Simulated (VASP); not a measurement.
# LaH2 in VASP: notebook

The runs below take LaH2 through single point, with PBE.

All numbers are computed with VASP 6.6.1; they aren't measurements. Logs are shortened: lines on timing, memory, paths and dates and some standing lists are left out, and cuts for length are marked.

## Step 1: The slab as given

The cell holds a slab with vacuum, 12 atoms: a = 3.844 Å, b = 3.842 Å, c = 21.015 Å, α = 90.00°, β = 90.00°, γ = 60.43°.

The cell was built by a generator and needn't be a form met in nature.

## Step 2: Single point, PBE

INCAR

```
PREC     = Accurate       # precision mode
ENCUT    = 520            # plane-wave cutoff, eV
EDIFF    = 1E-6           # SCF threshold, eV
ISMEAR   = -1             # smearing method
SIGMA    = 0.05           # smearing width, eV
LREAL    = False          # projectors in reciprocal space
LASPH    = True           # aspherical terms in the spheres
NELM     = 100            # most SCF steps
ALGO     = Normal         # electronic algorithm
ISIF     = 2              # what is computed and relaxed
LWAVE    = False          # write WAVECAR
LCHARG   = False          # write CHGCAR
GGA      = PE             # functional
NBANDS   = 38             # bands
```

KPOINTS

```
regular mesh
0
Gamma
  4 4 1
```

POSCAR

```
LaH2
1.0
    3.8439780000      0.0000000000      0.0000000000
    1.8960440000      3.3417000000      0.0000000000
    0.0000000000      0.0000000000     21.0146590000
La H
4 8
Direct
    0.1411908157      0.1694188587      0.0793435668
    0.5426822966      0.4911173953      0.2306245369
    0.8159399411      0.8145057905      0.3781223859
    0.1431898949      0.2291055451      0.5297222762
    0.5071304741      0.5179983242      0.1150468823
    0.8738712400      0.7701789508      0.2643849229
    0.1765012334      0.1473247150      0.4118499377
    0.5319656266      0.4939800102      0.5556182472
    0.8644584191      0.8476063082      0.0345771016
    0.1953741999      0.1731457043      0.1868992497
    0.4723526660      0.5294712272      0.3341583130
    0.8544492523      0.8779779753      0.4820874324
```

Potentials or basis: VASP PAW PBE potentials, release 64 (La, H).

On the command line:

```console
$ cat potpaw_PBE.64/La/POTCAR potpaw_PBE.64/H/POTCAR > POTCAR
$ mpirun -np 1 vasp_std > vasp.out
```

OUTCAR:

```text
PREC = Accurate
   ENCUT = 520
   EDIFF = 1E-6
   ISMEAR = -1
   LREAL = False
   LASPH = True
   NELM = 100
   ISIF = 2
   GGA = PE

 ion  position               nearest neighbor table
   1  0.141  0.169  0.079-   9 2.20   5 2.25  10 2.27
   2  0.543  0.491  0.231-   6 2.15  11 2.19   3 3.68
   3  0.816  0.815  0.378-  12 2.21   7 2.25  11 2.29   2 3.68
   4  0.143  0.229  0.530-   8 2.12   8 2.25
   5  0.507  0.518  0.115-   1 2.25
   6  0.874  0.770  0.264-   2 2.15
   7  0.177  0.147  0.412-   3 2.25
   8  0.532  0.494  0.556-   4 2.12   4 2.25
   9  0.864  0.848  0.035-   1 2.20
  10  0.195  0.173  0.187-   1 2.27
  11  0.472  0.529  0.334-   2 2.19   3 2.29
  12  0.854  0.878  0.482-   3 2.21

  LATTYP: Found a simple monoclinic cell.
 ALAT       =     3.8421272415
 B/A-ratio  =     5.4695374929
 C/A-ratio  =     1.0004817015
 COS(beta)  =    -0.4934880812

  Lattice vectors:

 A1 = (   1.8960440000,   3.3417000000,   0.0000000000)
 A2 = (   0.0000000000,   0.0000000000, -21.0146590000)
 A3 = (  -3.8439780000,   0.0000000000,   0.0000000000)

Analysis of symmetry for initial positions (statically):
=====================================================================
 Subroutine PRICEL returns:
 Original cell was already a primitive cell.

 Routine SETGRP: Setting up the symmetry group for a
 simple monoclinic supercell.

 Subroutine GETGRP returns: Found  1 space group operations
 (whereof  1 operations were pure point group operations)
 out of a pool of  4 trial point group operations.

The static configuration has the point symmetry C_1 .

Analysis of symmetry for dynamics (positions and initial velocities):
=====================================================================
 Subroutine PRICEL returns:
 Original cell was already a primitive cell.

 Routine SETGRP: Setting up the symmetry group for a
 simple monoclinic supercell.

 Subroutine GETGRP returns: Found  1 space group operations
 (whereof  1 operations were pure point group operations)
 out of a pool of  4 trial point group operations.

The dynamic configuration has the point symmetry C_1 .

 Subroutine INISYM returns: Found  1 space group operations
 (whereof  1 operations are pure point group operations),
 and found     1 'primitive' translations

[... 108 lines left out ...]
   TEBEG  =    0.0;   TEEND  =   0.0 temperature during run
   PSTRESS=    0.0 pullay stress
   NELECT =      52.0000    total number of electrons
   NUPDOWN=      -1.0000    fix difference up-down
   EMIN   =  10.00;   EMAX   =-10.00  energy-range for DOS
   EFERMI =   0.00;   METHOD = LEGACY
   ISMEAR =    -1;   SIGMA  =   0.05  broadening in eV -4-tet -1-fermi 0-gaus
   EFERMI_NEDOS =   21; number of points for ismear=-14 and -15
   IALGO  =     38    algorithm
   IMIX   =      4    mixing-type and parameters
     AMIX     =   0.40;   BMIX     =  1.00
     AMIX_MAG =   1.60;   BMIX_MAG =  1.00
  volume/ion in A,a.u.               =      22.50       151.80
  Fermi-wavevector in a.u.,A,eV,Ry     =   0.945480  1.786698 12.162691  0.893933
  Thomas-Fermi vector in A             =   2.073386
   LORBIT       =      0    0 simple, 1 ext, 2 COOP (PROOUT), +10 PAW based schemes
   GGA     = PE    functional components
   LHFCALC =     F    Hartree Fock is set to
   AEXX    =    0.0000 exact exchange contribution
   IVDW    =     0    specifies the selected vdW correction
   LEPSILON=     F    determine dielectric tensor
   LRPA    =     F    only Hartree local field effects (RPA)
 non-spin polarized calculation
  energy-cutoff  :      520.00
  volume of cell :      269.94
 maximum number of plane-waves:      7316
 NGX is ok and might be reduce to    30
   NGX = 15   NGY = 15   NGZ = 79

 number of electron      51.9999998 magnetization

 Free energy of the ion-electron system (eV)
  ---------------------------------------------------
  ext. energy  EPLUGINS =         0.00000000
  ---------------------------------------------------
  free energy    TOTEN  =       -52.05024443 eV

  energy without entropy =      -52.00533487  energy(sigma->0) =      -52.02778965

 E-fermi :   3.4783     XC(G=0):  -6.6164

 val. band max:        3.4482715816   @ k =   0.5000   0.2500   0.0000
 cond. band min:       3.4786204537   @ k =   0.2500   0.2500   0.0000
 fundamental gap:      0.0303488721
 Fermi energy:         3.4782500974

 k-point     1 :       0.0000    0.0000    0.0000
  band No.  band energies     occupation
      1     -29.3870      2.00000
      2     -29.3504      2.00000
      3     -28.8579      2.00000
      4     -28.7607      2.00000
      5     -13.5405      2.00000
      6     -13.3923      2.00000
[... 399 lines left out ...]
     37       5.4761      0.00000
     38       5.5813      0.00000

------------------------ aborting loop because EDIFF is reached ----------------------------------------

  FORCE on cell =-STRESS in cart. coord.  units (eV):
  Direction    XX          YY          ZZ          XY          YZ          ZX
  --------------------------------------------------------------------------------------
  -------------------------------------------------------------------------------------
  Total       10.8922682      5.6614184      5.7473751      0.7663675      1.5204239      0.7263715
  in kB       64.6484637     33.6020004     34.1121759      4.5485920      9.0241138      4.3112051
  external PRESSURE =      44.1208800 kB  Pullay stress =       0.0000000 kB

 VOLUME and BASIS-vectors are now :
 -----------------------------------------------------------------------------
  energy-cutoff  :      520.00
  volume of cell :      269.94
      direct lattice vectors                 reciprocal lattice vectors
     3.843978000  0.000000000  0.000000000     0.260147170 -0.147604657  0.000000000
     1.896044000  3.341700000  0.000000000     0.000000000  0.299248885  0.000000000
     0.000000000  0.000000000 21.014659000     0.000000000  0.000000000  0.047585830

 POSITION                                       TOTAL-FORCE (eV/Angst)
 -----------------------------------------------------------------------------------
      0.86396      0.56615      1.66738         1.199258      0.312986     -0.149978
      3.01724      1.64117      4.84650        -0.806788     -0.383800     -1.104290
      4.68079      2.72183      7.94611         0.667282      0.301980     -0.485873
      0.98481      0.76560     11.13193         0.719489     -0.951658     -0.962843
      2.93155      1.73099      2.41767        -0.321141     -0.062346     -0.004607
      4.81943      2.57371      5.55596         0.602595      0.683196      0.237956
      0.95780      0.49232      8.65489        -0.295928      0.253186      0.529576
      2.98147      1.65073     11.67613        -0.479235      0.808499      0.604966
      4.93006      2.83245      0.72663        -0.730407     -0.302340     -0.209774
      1.07931      0.57860      3.92762        -0.083980     -0.237536      0.074376
      2.81961      1.76933      7.02222        -0.173538     -0.387952      0.636724
      4.94917      2.93394     10.13090        -0.297607     -0.034215      0.833768
 -----------------------------------------------------------------------------------
    total drift:                               -0.001902     -0.000625      0.000829

  FREE ENERGIE OF THE ION-ELECTRON SYSTEM (eV)
  ---------------------------------------------------
  free  energy   TOTEN  =       -52.0502444287 eV

  energy  without entropy=      -52.0053348698  energy(sigma->0) =      -52.02778965
```

OSZICAR:

```text
N       E                     dE             d eps       ncg     rms          rms(c)
DAV:   1     0.718101649891E+03    0.71810E+03   -0.18134E+04   760   0.164E+03
DAV:   2     0.203070738046E+03   -0.51503E+03   -0.49333E+03  1008   0.345E+02
DAV:   3    -0.244682553670E+02   -0.22754E+03   -0.22176E+03  1256   0.240E+02
DAV:   4    -0.534479920185E+02   -0.28980E+02   -0.27992E+02  1312   0.116E+02
[... 13 lines left out ...]
DAV:  18    -0.520500194604E+02   -0.22674E-03   -0.38239E-04  1416   0.649E-02    0.809E-03
DAV:  19    -0.520501897720E+02   -0.17031E-03   -0.55414E-05  1088   0.379E-02    0.443E-03
DAV:  20    -0.520502418842E+02   -0.52112E-04   -0.19544E-05   912   0.197E-02    0.171E-03
DAV:  21    -0.520502439535E+02   -0.20693E-05   -0.30294E-06   824   0.131E-02    0.848E-04
DAV:  22    -0.520502444287E+02   -0.47527E-06   -0.65000E-07   800   0.893E-03
   1 F= -.52050244E+02 E0= -.52027790E+02  d E =-.449096E-01
```

It took 3.5 min on 1 thread of Intel Xeon 6975P-C (Granite Rapids), shared host; peak memory 0.38 GiB.

What came out:

- Free energy: -52.0502 eV
- Largest force: 1.533 eV/Å
- Band gap on the k mesh: none (metal or under the smearing width)

Forces on the atoms (eV/Å):
```
La   1.199  0.313 -0.150
La  -0.807 -0.384 -1.104
La   0.667  0.302 -0.486
La   0.719 -0.952 -0.963
H   -0.321 -0.062 -0.005
H    0.603  0.683  0.238
H   -0.296  0.253  0.530
H   -0.479  0.808  0.605
H   -0.730 -0.302 -0.210
H   -0.084 -0.238  0.074
H   -0.174 -0.388  0.637
H   -0.298 -0.034  0.834
```

Caveat: the k mesh is coarse (spacing up to 0.47 Å⁻¹), so the values aren't converged. The run has no spin-orbit coupling, so splittings on La are missing.

## Step 3: Single point, PBE

INCAR

```
PREC = Accurate
ENCUT = 520
EDIFF = 1E-6
ISMEAR = -1
SIGMA = 0.05
LREAL = F
LASPH = T
NELM = 100
ALGO = Fast
ISIF = 2
LWAVE = F
LCHARG = T
GGA = PE
LELF = T
LVHAR = T
NBANDS = 38
```

KPOINTS is that of step 2.

POSCAR

```
LaH2
1.0
    3.8439780000      0.0000000000      0.0000000000
    1.8960440000      3.3417000000      0.0000000000
    0.0000000000      0.0000000000     21.0146590000
La H
4 8
Direct
    0.1403953405      0.1688206601      0.0792110403
    0.5423839103      0.4912239279      0.2308364842
    0.8156171998      0.8145240446      0.3781308562
    0.1443488523      0.2294341204      0.5295731423
    0.4902928567      0.5277873537      0.1161623417
    0.8767521512      0.8034739803      0.2675187830
    0.1652346673      0.1395777598      0.4155376016
    0.4939995300      0.5340269922      0.5593915657
    0.8646633087      0.8209599904      0.0320254066
    0.2038976845      0.1471499536      0.1871559753
    0.4752057773      0.5209528085      0.3388886301
    0.8441270100      0.8793611036      0.4870539179
```

Potentials or basis: VASP PAW PBE potentials, release 64 (La, H).

On the command line:

```console
$ cat potpaw_PBE.64/La/POTCAR potpaw_PBE.64/H/POTCAR > POTCAR
$ mpirun -np 1 vasp_std > vasp.out
```

Wall time 11 min (1 thread of Intel Xeon 6975P-C (Granite Rapids), shared host); peak memory 0.41 GiB.

The run converged. Its results:

```
Free energy            : -52.4850 eV
Largest force          : 0.876 eV/Å
Band gap on the k mesh : none (metal or under the smearing width)
```

Forces on the atoms (eV/Å):
```
La   0.755  0.152 -0.224
La  -0.420 -0.213 -0.593
La   0.507  0.332  0.100
La   0.163 -0.608 -0.609
H   -0.165 -0.295 -0.037
H    0.111  0.244 -0.070
H   -0.048  0.296  0.368
H    0.053  0.346  0.470
H   -0.439  0.050 -0.060
H   -0.008  0.076  0.075
H   -0.185 -0.415  0.183
H   -0.324  0.035  0.397
```

Levels at points of the mesh, in eV from the Fermi level:
```csv
k point,band 23,band 24,band 25,band 26,band 27,band 28,band 29,band 30
"(0.00, 0.00, 0.00)",-2.63,-2.51,0.34,0.75,1.14,1.20,1.22,1.24
"(0.50, 0.00, 0.00)",-2.39,-2.32,-1.46,-0.78,-0.17,0.75,1.40,1.65
"(0.00, 0.50, 0.00)",-2.44,-2.38,-1.43,-0.79,-0.11,0.69,1.44,1.65
"(0.50, 0.50, 0.00)",-2.43,-2.41,-1.36,-0.89,0.09,0.76,1.33,1.65
```

Caveat: the k mesh is coarse (spacing up to 0.47 Å⁻¹), so the values aren't converged. Spin-orbit coupling is left out, which matters for the levels of La.

[end of part 1 of 2]
